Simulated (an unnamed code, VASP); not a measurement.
# One calculation of C, two programs

INCAR

```
PREC = Accurate
ENCUT = 600
EDIFF = 1E-6
ISMEAR = 0
SIGMA = 0.1
LREAL = False
LASPH = True
NELM = 100
ALGO = Normal
ISIF = 3
LWAVE = False
LCHARG = False
GGA = PE
IBRION = 2
NSW = 90
EDIFFG = -0.04
```

Contents of KPOINTS:

```
regular mesh
0
Gamma
  6 8 6
```

File POSCAR:

```
C
1.0
    2.7544920200      0.0000000000      0.0000000000
    0.0000000000      2.1271635300      0.0000000000
   -1.1382990200      0.0000000000      2.7687800900
C
4
Direct
    0.7743377800      0.1595428100      0.1612302100
    0.2256622200      0.6595428100      0.3387697900
    0.2256622200      0.8404571900      0.8387697900
    0.7743377800      0.3404571900      0.6612302100
```

Input for the unnamed code:

```yaml
crystal:
  lattice:
    - [2.75449202, 0.0, 0.0]
    - [0.0, 2.12716353, 0.0]
    - [-1.13829902, 0.0, 2.76878009]
  atoms:
    - { symbol: C, position: [0.77433778, 0.15954281, 0.16123021] }
    - { symbol: C, position: [0.22566222, 0.65954281, 0.33876979] }
    - { symbol: C, position: [0.22566222, 0.84045719, 0.83876979] }
    - { symbol: C, position: [0.77433778, 0.34045719, 0.66123021] }
basis:
  ecutwfc: 420
kpoints:
  mp_grid: { grid: [6, 8, 6] }
hamiltonian:
  xc: pbe
scf:
  occupations: { method: gaussian, width: 0.1 }
  lower_state_search: "off"
output:
  forces: true
  stress: true
  eigenvalues: true
relax:
  adjacent_minimum: "off"
  f_tol: 0.04
  max_steps: 70
  cell: { stress_tol: 0.4 }
```

Alike in both runs: task relaxation of cell and atoms; functional PBE; k mesh 6 × 8 × 6; occupations gaussian, width 0.1 eV; no spin polarisation.

|  | VASP | unnamed code |
| --- | --- | --- |
| version | VASP 6.6.1 | unnamed code |
| potentials or method | VASP PAW PBE potentials, release 64 (C) | scalar-relativistic, plane waves, PAW |
| plane-wave cutoff (eV) | 600 | 420 |
| valence electrons in the cell | 16 | 16 |

```tsv
	VASP	unnamed code	unnamed code less VASP
relaxed volume (Å³/atom)	7.38	10.28	+2.906
relaxed cell length with the largest relative difference (Å)	3.824	5.217	+1.3928
energy change over the relaxation (meV/atom)	-2090	-2202	-111.7
```

One of these differences is far larger than is usual between the two programs; its cause wasn't traced.

Caveats: the k mesh is coarse (spacing up to 0.41 Å⁻¹), so the values aren't converged; the volume moved by over 15 % (VASP).

Run times:

- unnamed code: 100 s of wall time on 1 thread of an Arm Neoverse V1, started by `dft run input.yaml --threads 1 --pin off --max-ram 2560MiB --backend cpu --events-out ev --progress --plain --runs-dir out`.

Each time is that of a single run on a host shared with other jobs, which can slow it. The unnamed code's time covers its whole relaxation, of 41 steps. The unnamed code was a development build. These times show the scale of the cost.
